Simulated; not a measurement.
**Zr3Si: from a guess to a relaxed structure**

Where does this trial cell of Zr3Si go when cell and atoms are let free?

Method: DFT PBE, scalar-relativistic, plane waves, PAW.

### 1 Starting point

The structure is cubic, space group Im-3m (No. 229). Conventional cell: a = 5.112 Å, b = 5.112 Å, c = 5.112 Å, α = 90.00°, β = 90.00°, γ = 90.00°. Zr (site symmetry 4/mmm) is surrounded by 4 Zr at 2.56 Å and 2 Si at 2.56 Å. Around Si (site symmetry m-3m) lie 6 Zr at 2.56 Å.

Structure file:

```xyz
4
Lattice="-2.5562 2.5562 2.5562 2.5562 -2.5562 2.5562 2.5562 2.5562 -2.5562" Properties=species:S:1:pos:R:3 pbc="T T T"
Zr    2.5562    0.0000    0.0000
Zr    0.0000    2.5562    0.0000
Zr    0.0000    0.0000    2.5562
Si    0.0000    0.0000    0.0000
```

The cell is invented: random cell by space group and Wyckoff sites (Im-3m, No. 229). The dimensions are guesses.

### 2 Probe: one point on a coarse mesh

input.yaml reads:

```yaml
crystal:
  lattice:
    - [-2.556198, 2.556198, 2.556198]
    - [2.556198, -2.556198, 2.556198]
    - [2.556198, 2.556198, -2.556198]
  atoms:
    - { symbol: Zr, position: [0.0, 0.5, 0.5] }
    - { symbol: Zr, position: [0.5, 0.0, 0.5] }
    - { symbol: Zr, position: [0.5, 0.5, 0.0] }
    - { symbol: Si, position: [0.0, 0.0, 0.0] }
basis:
  ecutwfc: 420
kpoints:
  mp_grid: { grid: [6, 6, 6] }
hamiltonian:
  xc: pbe
scf:
  occupations: { method: gaussian, width: 0.1 }
  lower_state_search: "off"
output:
  forces: true
  stress: true
  eigenvalues: true
```

On the command line:

```
$ dft run input.yaml --threads 1 --pin off --max-ram 2560MiB --backend cpu --events-out ev --progress --plain --runs-dir out
```

The log of the run, shortened:

```text
[...]
SCF converged after 6 iterations
Free energy (F): -13183.073934 eV
[...]
E sigma→0 (E₀):  -13183.064349 eV
Entropy (-TS):   -0.019169 eV (-4.792 meV/atom)
Fermi energy:    17.315270 eV
[...]
--- Forces (eV/Å), atoms counted from 1 ---
  atom   1  Zr     0.00000000    -0.00000000     0.00000000
  atom   2  Zr     0.00000000    -0.00000000    -0.00000000
  atom   3  Zr     0.00000000    -0.00000000     0.00000000
  atom   4  Si    -0.00000000     0.00000000     0.00000000
[...]
--- Stress (GPa, compression-positive) ---
       42.867139      -0.000000       0.000000
       -0.000000      42.867139      -0.000000
       -0.000000      -0.000000      42.867139
  P = ⅓ Tr σ = 42.8671 GPa (428.671 kbar)
--- Band table (eV; the first three rows and the last of 16) ---
  k-point 0: bands = ["-31.3876", "-30.5697", "-30.5697", "-10.6450", "-10.6450", "-10.6450", "-9.1174", "-9.1174", "-9.1174", "-7.5389", "-7.5389", "-7.5389", "7.4783", "12.8456", "12.8456", "12.8456", "14.9785", "14.9785", "15.0272", "17.3124", "17.3124", "17.3124", "20.2456", "20.2456"]
[...]
```

It took 3.9 s on 1 thread of Intel Xeon at 2.50GHz (Skylake/Cascade Lake), shared host; peak memory 0.35 GiB.

The probe gives pressure 42.9 GPa, largest force 0.00 eV/Å, gap on this mesh none (metal). A cheap, loose relaxation comes first.

### 3 A loose first relaxation

Changes to input.yaml since step 2:

```diff
@@ -23 +23,6 @@
   eigenvalues: true
+relax:
+  adjacent_minimum: "off"
+  f_tol: 0.04
+  max_steps: 70
+  cell: { stress_tol: 0.4 }
```

On the command line:

```
$ dft run input.yaml --threads 1 --pin off --max-ram 2560MiB --backend cpu --events-out ev --progress --plain --runs-dir out
```

The log of the run:

```text
Warning: RAYON_NUM_THREADS=1 ignored (pool sized by the plan → 1); use --threads N
Engine: dft, x86_64-unknown-linux-gnu
Pseudopotentials: kind: paw
Pseudopotential: Zr, paw, valence charge 12, recommended cutoff 420 eV (normal), Zr.paw
Pseudopotential: Si, paw, valence charge 4, recommended cutoff 420 eV (normal), Si.paw
Functional definition: PBE
  parameter kappa = 0.804
  parameter beta = 0.06672455060314922
  exchange = pbe_x(kappa = kappa, mu = beta*pi^2/3)
  correlation = pbe_c(beta = beta)
Crystal: 4 atoms, lattice volume = 66.810 Å³
Basis set: ecut = 420 eV, 1289 PW (Γ), exchange–correlation on 60×60×60 points (8 copies of the dense FFT grid, shifted against one another)
Bands: 24, of which v1, the nominal top of the filled ones, is band 20 counted from 1 (19 counted from 0)
Symmetry: 48 space group operations
Space group: Im-3m (ITA 229), of the structure as read, at distance tolerance 4.1e-5 Å
k-points: 16 of 216
Non-local potential: Zr, projectors of the file, l = 0: 3, l = 1: 2, l = 2: 2, l = 3: 2
Non-local potential: Si, projectors of the file, l = 0: 2, l = 1: 2, l = 2: 2
PAW form: soft (Blöchl's): semilocal exchange-correlation on the pseudo side does not see the compensation charge
PAW one-centre angular grid: Zr, 590 points (default); XC on 64 Gauss nodes
PAW one-centre angular grid: Si, 110 points (default); XC on 64 Gauss nodes
Initial density: superposition of atomic densities (neutral atoms: chi_scale 0, normalization atom), corrected by the library's trained network
Initial wavefunctions: pseudopotential atomic-orbital guess
Functional: x = pbe(κ = 0.804, μ = 0.2195149727645171), c = pbe(β = 0.06672455060314922)
SCF iter   1: F=—  HF=-13183.107206 eV  |F-HF|=—  |Δ(HF+E_count)|=         —  Δρ=1.24e-2  dr2=1.66e-1  ethr=1.77e-3  ⟨swp⟩=5.2  Hψ=1668  notcnv=0
preconditioner: auto → Kerker (q_TF=auto, 2.505 Å⁻¹)  [metal: Δε(μ)=0.052 eV  Ē_g=4.334 eV  σ=0.100 eV  W_gap=0.29  n_scr=18 (ndim 8)  ℏωp=18.2 eV  f_vac=0.000  D(μ)=4.26/eV (n_scr^D=42)]
SCF iter   2: F=—  HF=-13183.082471 eV  |F-HF|=—  |Δ(HF+E_count)|=   2.47e-2  Δρ=6.11e-3  dr2=3.42e-2  ethr=4.15e-4  ⟨swp⟩=1.0  Hψ=512  notcnv=0
SCF iter   3: F=—  HF=-13183.074255 eV  |F-HF|=—  |Δ(HF+E_count)|=   8.22e-3  Δρ=1.35e-3  dr2=1.26e-3  ethr=8.55e-5  ⟨swp⟩=2.0  Hψ=471  notcnv=0
SCF iter   4: F=—  HF=-13183.073953 eV  |F-HF|=—  |Δ(HF+E_count)|=   3.01e-4  Δρ=2.08e-4  dr2=2.47e-5  ethr=3.16e-6  ⟨swp⟩=2.2  Hψ=500  notcnv=0
SCF iter   5: F=—  HF=-13183.073933 eV  |F-HF|=—  |Δ(HF+E_count)|=   1.99e-5  Δρ=4.02e-5  dr2=6.49e-7  ethr=6.19e-8  ⟨swp⟩=2.1  Hψ=624  notcnv=0
SCF iter   6: F=-13183.073934 eV  HF=-13183.073934 eV  |F-HF|=2.86e-9  |Δ(HF+E_count)|=   1.42e-7  Δρ=6.38e-6  dr2=2.30e-8  ethr=2.50e-10  ⟨swp⟩=5.1  Hψ=1622  notcnv=0
SCF 1 converged in 6 iterations: F = -13183.073934 eV  dr2 = 2.30e-8
relax step   1: F+E_penalty+E_count = -13183.07393364 eV  Δ(F+E_penalty+E_count) = +0.000e0 eV  max|allowed force component| = 5.788e-29 eV/Å  Δτ_max = 0.0000 Å  P = +42.867 GPa  Ω = 66.810 Å³  (6 SCF iters, dr2 threshold 1.00e-7 eV, accepted)
Crystal: 4 atoms, lattice volume = 77.065 Å³
Basis set: ecut = 420 eV, 1505 PW (Γ), exchange–correlation on 60×60×60 points (8 copies of the dense FFT grid, shifted against one another)
Initial density: handed on by an earlier stage of this run
Initial wavefunctions: those handed on with the density
iter 1 solved again at ethr=1.37e-4 eV; its pass at ethr=3.10e-3 eV (dr2=5.49e-2 eV) is discarded
SCF iter   1: F=—  HF=-13184.920900 eV  |F-HF|=—  |Δ(HF+E_count)|=         —  Δρ=6.61e-3  dr2=5.59e-2  ethr=1.37e-4  ⟨swp⟩=1.0  Hψ=2099  notcnv=0
preconditioner: auto → Kerker (q_TF=auto, 2.446 Å⁻¹)  [metal: Δε(μ)=0.055 eV  Ē_g=3.969 eV  σ=0.100 eV  W_gap=0.28  n_scr=18 (ndim 8)  ℏωp=16.9 eV  f_vac=0.000  D(μ)=4.72/eV (n_scr^D=54)]
SCF iter   2: F=—  HF=-13184.911790 eV  |F-HF|=—  |Δ(HF+E_count)|=   9.11e-3  Δρ=3.41e-3  dr2=1.07e-2  ethr=1.37e-4  ⟨swp⟩=1.2  Hψ=387  notcnv=0
SCF iter   3: F=—  HF=-13184.909191 eV  |F-HF|=—  |Δ(HF+E_count)|=   2.60e-3  Δρ=7.10e-4  dr2=4.32e-4  ethr=2.68e-5  ⟨swp⟩=2.4  Hψ=502  notcnv=0
SCF iter   4: F=—  HF=-13184.909151 eV  |F-HF|=—  |Δ(HF+E_count)|=   4.06e-5  Δρ=1.80e-4  dr2=2.99e-5  ethr=1.08e-6  ⟨swp⟩=2.1  Hψ=482  notcnv=0
SCF iter   5: F=—  HF=-13184.909129 eV  |F-HF|=—  |Δ(HF+E_count)|=   2.14e-5  Δρ=3.18e-5  dr2=1.13e-6  ethr=7.47e-8  ⟨swp⟩=2.4  Hψ=518  notcnv=0
SCF iter   6: F=-13184.909129 eV  HF=-13184.909129 eV  |F-HF|=3.78e-9  |Δ(HF+E_count)|=   6.62e-8  Δρ=4.59e-6  dr2=9.48e-9  ethr=1.00e-9  ⟨swp⟩=5.2  Hψ=1519  notcnv=0
SCF 2 converged in 6 iterations: F = -13184.909129 eV  dr2 = 9.48e-9
relax step   2: F+E_penalty+E_count = -13184.90912916 eV  Δ(F+E_penalty+E_count) = -1.835e0 eV  max|allowed force component| = 1.316e-29 eV/Å  Δτ_max = 0.0000 Å  P = +17.211 GPa  Ω = 77.065 Å³  energy of the carried Pulay correction = -2.226e-3 eV  (6 SCF iters, dr2 threshold 4.00e-7 eV, accepted)
Crystal: 4 atoms, lattice volume = 85.880 Å³
Basis set: ecut = 420 eV, 1721 PW (Γ), exchange–correlation on 60×60×60 points (8 copies of the dense FFT grid, shifted against one another)
iter 1 solved again at ethr=1.10e-4 eV; its pass at ethr=3.10e-3 eV (dr2=4.38e-2 eV) is discarded
SCF iter   1: F=—  HF=-13185.480571 eV  |F-HF|=—  |Δ(HF+E_count)|=         —  Δρ=4.98e-3  dr2=4.45e-2  ethr=1.10e-4  ⟨swp⟩=1.1  Hψ=2112  notcnv=0
preconditioner: auto → Kerker (q_TF=auto, 2.402 Å⁻¹)  [metal: Δε(μ)=0.016 eV  Ē_g=3.664 eV  σ=0.100 eV  W_gap=0.09  n_scr=18 (ndim 8)  ℏωp=16.0 eV  f_vac=0.000  D(μ)=5.25/eV (n_scr^D=54)]
SCF iter   2: F=—  HF=-13185.473660 eV  |F-HF|=—  |Δ(HF+E_count)|=   6.91e-3  Δρ=2.50e-3  dr2=8.08e-3  ethr=1.10e-4  ⟨swp⟩=1.3  Hψ=391  notcnv=0
SCF iter   3: F=—  HF=-13185.471900 eV  |F-HF|=—  |Δ(HF+E_count)|=   1.76e-3  Δρ=5.98e-4  dr2=3.55e-4  ethr=2.02e-5  ⟨swp⟩=2.1  Hψ=466  notcnv=0
SCF iter   4: F=—  HF=-13185.471887 eV  |F-HF|=—  |Δ(HF+E_count)|=   1.29e-5  Δρ=1.36e-4  dr2=2.28e-5  ethr=8.88e-7  ⟨swp⟩=2.2  Hψ=488  notcnv=0
SCF iter   5: F=-13185.471886 eV  HF=-13185.471886 eV  |F-HF|=1.10e-8  |Δ(HF+E_count)|=   1.07e-6  Δρ=1.98e-5  dr2=3.21e-7  ethr=1.00e-9  ⟨swp⟩=4.4  Hψ=1834  notcnv=0
SCF 3 converged in 5 iterations: F = -13185.471886 eV  dr2 = 3.21e-7
relax step   3: F+E_penalty+E_count = -13185.47188562 eV  Δ(F+E_penalty+E_count) = -5.628e-1 eV  max|allowed force component| = 1.158e-29 eV/Å  Δτ_max = 0.0000 Å  P = +4.310 GPa  Ω = 85.880 Å³  energy of the carried Pulay correction = -3.903e-3 eV  (5 SCF iters, dr2 threshold 4.00e-7 eV, accepted)
Crystal: 4 atoms, lattice volume = 89.289 Å³
Basis set: ecut = 420 eV, 1745 PW (Γ), exchange–correlation on 60×60×60 points (8 copies of the dense FFT grid, shifted against one another)
iter 1 solved again at ethr=1.69e-5 eV; its pass at ethr=3.10e-3 eV (dr2=6.76e-3 eV) is discarded
SCF iter   1: F=—  HF=-13185.525745 eV  |F-HF|=—  |Δ(HF+E_count)|=         —  Δρ=1.76e-3  dr2=6.64e-3  ethr=1.69e-5  ⟨swp⟩=1.0  Hψ=2079  notcnv=0
preconditioner: auto → Kerker (q_TF=auto, 2.387 Å⁻¹)  [metal: Δε(μ)=0.018 eV  Ē_g=3.551 eV  σ=0.100 eV  W_gap=0.10  n_scr=18 (ndim 8)  ℏωp=15.7 eV  f_vac=0.000  D(μ)=5.77/eV (n_scr^D=54)]
SCF iter   2: F=—  HF=-13185.524676 eV  |F-HF|=—  |Δ(HF+E_count)|=   1.07e-3  Δρ=8.80e-4  dr2=1.26e-3  ethr=1.66e-5  ⟨swp⟩=1.4  Hψ=394  notcnv=0
SCF iter   3: F=—  HF=-13185.524405 eV  |F-HF|=—  |Δ(HF+E_count)|=   2.71e-4  Δρ=2.05e-4  dr2=4.07e-5  ethr=3.14e-6  ⟨swp⟩=2.0  Hψ=493  notcnv=0
SCF iter   4: F=—  HF=-13185.524436 eV  |F-HF|=—  |Δ(HF+E_count)|=   3.05e-5  Δρ=4.43e-5  dr2=2.36e-6  ethr=1.02e-7  ⟨swp⟩=1.8  Hψ=418  notcnv=0
SCF iter   5: F=-13185.524436 eV  HF=-13185.524436 eV  |F-HF|=3.47e-9  |Δ(HF+E_count)|=   3.67e-9  Δρ=6.88e-6  dr2=3.70e-8  ethr=1.00e-9  ⟨swp⟩=5.6  Hψ=1621  notcnv=0
SCF 4 converged in 5 iterations: F = -13185.524436 eV  dr2 = 3.70e-8
relax step   4: F+E_penalty+E_count = -13185.52443588 eV  Δ(F+E_penalty+E_count) = -5.255e-2 eV  max|allowed force component| = 9.557e-30 eV/Å  Δτ_max = 0.0000 Å  P = +0.798 GPa  Ω = 89.289 Å³  energy of the carried Pulay correction = -4.501e-3 eV  (5 SCF iters, dr2 threshold 4.00e-7 eV, accepted)
Crystal: 4 atoms, lattice volume = 90.170 Å³
iter 1 solved again at ethr=1.12e-6 eV; its pass at ethr=3.10e-3 eV (dr2=4.50e-4 eV) is discarded
SCF iter   1: F=—  HF=-13185.526493 eV  |F-HF|=—  |Δ(HF+E_count)|=         —  Δρ=4.42e-4  dr2=4.43e-4  ethr=1.12e-6  ⟨swp⟩=2.1  Hψ=2030  notcnv=0
preconditioner: auto → Kerker (q_TF=auto, 2.383 Å⁻¹)  [metal: Δε(μ)=0.025 eV  Ē_g=3.518 eV  σ=0.100 eV  W_gap=0.14  n_scr=18 (ndim 8)  ℏωp=15.6 eV  f_vac=0.000  D(μ)=5.76/eV (n_scr^D=54)]
SCF iter   2: F=—  HF=-13185.526421 eV  |F-HF|=—  |Δ(HF+E_count)|=   7.24e-5  Δρ=2.23e-4  dr2=8.69e-5  ethr=1.11e-6  ⟨swp⟩=1.5  Hψ=395  notcnv=0
SCF iter   3: F=—  HF=-13185.526438 eV  |F-HF|=—  |Δ(HF+E_count)|=   1.73e-5  Δρ=5.07e-5  dr2=2.38e-6  ethr=2.17e-7  ⟨swp⟩=2.0  Hψ=502  notcnv=0
SCF iter   4: F=-13185.526438 eV  HF=-13185.526438 eV  |F-HF|=1.30e-8  |Δ(HF+E_count)|=   1.84e-7  Δρ=1.05e-5  dr2=1.25e-7  ethr=1.00e-9  ⟨swp⟩=5.1  Hψ=1517  notcnv=0
SCF 5 converged in 4 iterations: F = -13185.526438 eV  dr2 = 1.25e-7
relax step   5: F+E_penalty+E_count = -13185.52643781 eV  Δ(F+E_penalty+E_count) = -2.002e-3 eV  max|allowed force component| = 8.525e-30 eV/Å  Δτ_max = 0.0000 Å  P = -0.009 GPa  Ω = 90.170 Å³  energy of the carried Pulay correction = -4.652e-3 eV  (4 SCF iters, dr2 threshold 4.00e-7 eV, accepted)
Basis set: ecut = 420 eV, 1745 PW (Γ), exchange–correlation on 72×72×72 points (8 copies of the dense FFT grid, shifted against one another)
Initial wavefunctions: pseudopotential atomic-orbital guess (no wavefunctions were taken with the density)
iter 1 solved again at ethr=2.87e-8 eV; its pass at ethr=3.10e-3 eV (dr2=1.15e-5 eV) is discarded
SCF iter   1: F=—  HF=-13185.536182 eV  |F-HF|=—  |Δ(HF+E_count)|=         —  Δρ=3.60e-4  dr2=1.40e-5  ethr=2.87e-8  ⟨swp⟩=3.1  Hψ=2861  notcnv=0
preconditioner: auto → Kerker (q_TF=auto, 2.383 Å⁻¹)  [metal: Δε(μ)=0.023 eV  Ē_g=3.516 eV  σ=0.100 eV  W_gap=0.13  n_scr=18 (ndim 8)  ℏωp=15.6 eV  f_vac=0.000  D(μ)=5.71/eV (n_scr^D=54)]
SCF iter   2: F=—  HF=-13185.536249 eV  |F-HF|=—  |Δ(HF+E_count)|=   6.68e-5  Δρ=1.94e-4  dr2=3.97e-6  ethr=2.87e-8  ⟨swp⟩=2.2  Hψ=511  notcnv=0
SCF iter   3: F=—  HF=-13185.536271 eV  |F-HF|=—  |Δ(HF+E_count)|=   2.17e-5  Δρ=5.65e-6  dr2=1.16e-8  ethr=9.92e-9  ⟨swp⟩=3.0  Hψ=727  notcnv=0
SCF iter   4: F=-13185.536271 eV  HF=-13185.536271 eV  |F-HF|=9.28e-11  |Δ(HF+E_count)|=   1.49e-8  Δρ=1.08e-6  dr2=8.06e-10  ethr=6.40e-12  ⟨swp⟩=4.9  Hψ=1577  notcnv=0
SCF 6 converged in 4 iterations: F = -13185.536271 eV  dr2 = 8.06e-10
relax step   6: F+E_penalty+E_count = -13185.53627054 eV  Δ(F+E_penalty+E_count) = -9.833e-3 eV  max|allowed force component| = 1.034e-29 eV/Å  Δτ_max = 0.0000 Å  P = +0.099 GPa  Ω = 90.170 Å³  stress off target by 9.94e-2 GPa  SCF on the basis re-selected at this cell (its energy is not comparable with the rows above)  (4 SCF iters)
basis re-selected at this cell: Δ(F+E_penalty+E_count) = -9.833e-3 eV, ΔP = +0.108 GPa vs the last step (what re-selecting the basis moved, of the pressure what is left beyond the Pulay correction that the steps carried, after the strain that the cell walked since its last selection, with what the two solves' SCF thresholds leave and, on support functions, any second-order correction that the steps lacked; it is no measure of the basis error at this ecutwfc). The dense FFT grid was sized anew with the basis: this SCF ran on 36×36×36 points, the steps before it on 30×30×30, so part of this shift can come from that change (see relax.cell in the input reference). This SCF's stress stands 9.94e-2 GPa from its target on what of the cell is left free (relax.cell.stress_tol is 4.00e-1 GPa) and its largest allowed force component is 1.03e-29 eV/Å (relax.f_tol is 4.00e-2 eV/Å): within both
SCF converged after 4 iterations
Free energy (F): -13185.536271 eV
Harris-Foulkes:  -13185.536271 eV  (|F-HF|=9.28e-11)
Internal energy: -13185.507716 eV  (E = F + TS)
E sigma→0 (E₀):  -13185.521993 eV
Entropy (-TS):   -0.028554 eV (-7.139 meV/atom)
Fermi energy:    12.139780 eV
--- Per-component energies (eV) ---
  E_band       = -324.478602
  E_kinetic    = 1041.516150
  E_local      = -2245.269015  (includes V_loc(G=0)·N_el)
  E_nonlocal   = 271.812764
  E_hartree    = 735.898881
  E_xc         = -539.441401
  E_vxc        = -618.754792  (∫ρ·V_xc dr)
  E_paw        = -9376.336245  (= ΣΔE_a)
  E_vpaw       = -245.581099  (= ΣTr[D̂ρ^β])
  E_aug_tail   = 0.000086  (compensation charges beyond the density's cutoff)
  E_ewald      = -3073.688937
  E_smearing   = -0.028554  (= −TS)
  E_closure    = -0.000000  (closes the sum)
  Σ components = -13185.536271   (vs F -13185.536271, Δ=0.00e0)
--- Forces (eV/Å), atoms counted from 1 ---
  atom   1  Zr    -0.00000000    -0.00000000     0.00000000
  atom   2  Zr     0.00000000     0.00000000     0.00000000
  atom   3  Zr     0.00000000    -0.00000000     0.00000000
  atom   4  Si     0.00000000    -0.00000000     0.00000000
  max |Σ_I F_I| component: 3.29e-29 eV/Å
--- Stress (GPa, compression-positive) ---
        0.099429       0.000000       0.000000
        0.000000       0.099429      -0.000000
        0.000000      -0.000000       0.099429
  P = ⅓ Tr σ = 0.0994 GPa (0.994 kbar)
--- Band table (eV; the first three rows and the last of 16) ---
  k-point 0: bands = ["-36.5589", "-36.2659", "-36.2659", "-15.1902", "-15.1902", "-15.1902", "-14.4971", "-14.4971", "-14.4971", "-13.7360", "-13.7360", "-13.7360", "3.6261", "9.4338", "9.4338", "9.4338", "9.7330", "10.6363", "10.6363", "11.9551", "11.9551", "11.9551", "14.4154", "14.4154"]
  k-point 1: bands = ["-36.5415", "-36.2834", "-36.2667", "-15.1924", "-15.1048", "-15.0993", "-14.5103", "-14.4953", "-14.4898", "-13.8441", "-13.8375", "-13.7384", "3.8584", "9.2593", "9.3866", "9.7160", "9.9367", "10.7456", "10.7476", "11.3705", "11.9987", "12.2086", "14.6826", "14.9052"]
  k-point 2: bands = ["-36.4965", "-36.3288", "-36.2683", "-15.1966", "-14.8682", "-14.8500", "-14.5352", "-14.4918", "-14.4761", "-14.1267", "-14.1069", "-13.7432", "4.4136", "8.5341", "9.3051", "10.0945", "10.5302", "10.5632", "11.2687", "11.9575", "12.4746", "12.8593", "13.4102", "14.2728"]
  k-point 15: bands = ["-36.4563", "-36.4563", "-36.1771", "-15.2406", "-15.2406", "-15.2406", "-14.4540", "-14.4540", "-14.4540", "-13.7426", "-13.7426", "-13.7426", "4.3593", "10.2749", "10.2749", "10.2894", "10.2894", "10.2894", "10.9903", "11.0199", "11.0199", "11.0199", "13.9563", "13.9563"]
--- Relaxed structure (5 steps of the walk, 5 accepted, 1 SCFs on fresh bases) ---
  F+E_penalty+E_count = -13185.53627054 eV   max|allowed force component| = 1.034e-29 eV/Å   (the final SCF, on the basis selected at the relaxed cell)
  cell:  # Å, volume = 90.1703 Å³
    - [-2.824887574043586, 2.824887574043586, 2.824887574043586]
    - [2.824887574043586, -2.824887574043586, 2.824887574043586]
    - [2.824887574043586, 2.824887574043586, -2.824887574043586]
  atoms:
    - { symbol: Zr, position: [1.350367318830035e-34, 0.5, 0.5] }
    - { symbol: Zr, position: [0.5, -1.033269744720523e-33, 0.5] }
    - { symbol: Zr, position: [0.5, 0.5, -1.2187520503744185e-33] }
    - { symbol: Si, position: [-5.7763377120897055e-34, 1.616746696590432e-33, 1.3718802066213596e-33] }
```

It took 19 s on 1 thread of Intel Xeon at 2.50GHz (Skylake/Cascade Lake), shared host; peak memory 0.4 GiB.

The steps of the relaxation:

| step | E - E(step 1) (eV/cell) | largest force component (eV/Å) | pressure (GPa) | volume (Å³) |
| --- | --- | --- | --- | --- |
| 1 | 0.0000 | 0.0000 | 42.87 | 66.81 |
| 2 | -1.8352 | 0.0000 | 17.21 | 77.07 |
| 3 | -2.3980 | 0.0000 | 4.31 | 85.88 |
| 4 | -2.4505 | 0.0000 | 0.80 | 89.29 |
| 5 | -2.4525 | 0.0000 | -0.01 | 90.17 |
| 6 | -2.4623 | 0.0000 | 0.10 | 90.17 |

Step 1 is the start. Step 6 repeats the geometry before it on a plane-wave basis chosen anew for that cell, so its energy need not be comparable with the rows above.

Lengths and angles in the start's conventional setting:

|  | before | after | change |
| --- | --- | --- | --- |
| a (Å) | 5.112 | 5.650 | +10.5 % |
| b (Å) | 5.112 | 5.650 | +10.5 % |
| c (Å) | 5.112 | 5.650 | +10.5 % |
| volume (Å³/atom) | 16.70 | 22.54 | +35.0 % |
| shortest distance (Å) | 2.556 | 2.825 | +10.5 % |
| space group (0.01 Å) | Im-3m | Im-3m | same |

The run keeps the 48 symmetry operations of the start, so it could not have lowered the symmetry.

### 4 Spin check on a coarse mesh

input.yaml reads:

```yaml
crystal:
  lattice:
    - [-2.824887574, 2.824887574, 2.824887574]
    - [2.824887574, -2.824887574, 2.824887574]
    - [2.824887574, 2.824887574, -2.824887574]
  atoms:
    - { symbol: Zr, position: [0.0, 0.5, 0.5], spin: 1.0 }
    - { symbol: Zr, position: [0.5, 0.0, 0.5], spin: 1.0 }
    - { symbol: Zr, position: [0.5, 0.5, 0.0], spin: 1.0 }
    - { symbol: Si, position: [0.0, 0.0, 0.0] }
basis:
  ecutwfc: 420
kpoints:
  mp_grid: { grid: [4, 4, 4] }
hamiltonian:
  xc: pbe
scf:
  occupations: { method: gaussian, width: 0.1 }
  lower_state_search: "off"
output:
  forces: true
  stress: true
  eigenvalues: true
  populations: true
magnetization:
  spin_polarized: true
```

On the command line:

```
$ dft run input.yaml --threads 1 --pin off --max-ram 2560MiB --backend cpu --events-out ev --progress --plain --runs-dir out
```

The log of the run, shortened:

```text
[...]
SCF converged after 12 iterations
Magnetization: -0.0000 μB (20.0000 up, 20.0000 down)
Absolute magnetization: 0.0000 μB (∫|ρ↑−ρ↓|, with the PAW one-centre terms)
Spin contamination: 0.0000 ħ² per cell (⟨S²⟩ above its minimum at these occupations)
Per-site moments (μB) at R_I (Å): [(-7.629123440414242e-7, 1.165266124275), (-7.629123441622404e-7, 1.165266124275), (-7.629123440930735e-7, 1.165266124275), (3.3546221941197674e-6, 1.165266124275)]
Free energy (F): -13185.719716 eV
[...]
E sigma→0 (E₀):  -13185.715305 eV
Entropy (-TS):   -0.008822 eV (-2.205 meV/atom)
Fermi energy:    12.238340 eV
[...]
--- Forces (eV/Å), atoms counted from 1 ---
  atom   1  Zr     0.00000000    -0.00000000     0.00000000
  atom   2  Zr     0.00000000     0.00000000    -0.00000000
  atom   3  Zr     0.00000000    -0.00000000     0.00000000
  atom   4  Si    -0.00000000    -0.00000000     0.00000000
[...]
--- Stress (GPa, compression-positive) ---
       -1.184226      -0.000000      -0.000000
       -0.000000      -1.184226       0.000000
       -0.000000       0.000000      -1.184226
  P = ⅓ Tr σ = -1.1842 GPa (-11.842 kbar)
--- Band table (eV; the first three rows and the last of 16) ---
  k-point 0 ↑: bands = ["-36.5710", "-36.2780", "-36.2780", "-15.2051", "-15.2051", "-15.2051", "-14.5023", "-14.5023", "-14.5023", "-13.7508", "-13.7508", "-13.7508", "3.6287", "9.4295", "9.4295", "9.4295", "9.7259", "10.6242", "10.6242", "11.9586", "11.9586", "11.9586", "14.4138", [...]
--- Löwdin populations: 4 sites ---
  site symbol       q [e]    m [muB]
     0     Zr     11.7987    -0.0000
     1     Zr     11.7987    -0.0000
     2     Zr     11.7987    -0.0000
     3     Si      4.4323     0.0000
  spilling = 0.004292 (of n_electrons = 40.000000)
```

It took 7.9 s on 1 thread of Intel Xeon at 2.50GHz (Skylake/Cascade Lake), shared host; peak memory 0.39 GiB.

By site:

| atom | Löwdin electrons |
| --- | --- |
| Zr1 | 11.80 |
| Zr2 | 11.80 |
| Zr3 | 11.80 |
| Si4 | 4.43 |

The Löwdin counts miss 0.17 of the 40 electrons, which the atomic orbitals do not span, so they are no charges.

The same cell is solved with trial moments on Zr. The largest site moment that stays is 0.00 μB and the cell's total 0.00 μB. The workflow keeps spin only above 0.25 μB on a site, so the next run goes without spin.

(Continued in part 2 of 2.)
